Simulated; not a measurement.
All cells: G0W0@PBE, full frequency by contour deformation, hard PAW set made for 700 eV, band sums completed; response cutoff 200 eV, empty bands to 110 eV before completion, primitive cells on a 4×4×4 mesh, no spin-orbit coupling. Band edges are those of the mesh. The build that completes the sums treats q → 0 its own way. The mesh is coarse, the sums aren't at the basis limit and many cells are compressed or hypothetical, so the values aren't those of the ambient crystals.

Order these cells by the G0W0 gap between the Kohn-Sham band edges, smallest first.
A. Li2O (Fm-3m), 3 atoms, 7.4 Å³ an atom
B. MgS (Fm-3m), 2 atoms, 17.2 Å³ an atom
C. SnO₂ (Fm-3m), 3 atoms, 9.6 Å³ an atom
D. AlAs (F-43m), 2 atoms, 22.0 Å³ an atom
E. BAs (F-43m), 2 atoms, 13.3 Å³ an atom

E (2.06 eV), D (2.16 eV), C (3.16 eV), B (4.42 eV), A (8.16 eV).

This ran on a trial build of the method. Model cells at fixed atoms, which needn't be the relaxed known crystals. The mesh overscreens AlAs, BAs strongly, which shrinks the G0W0 correction.
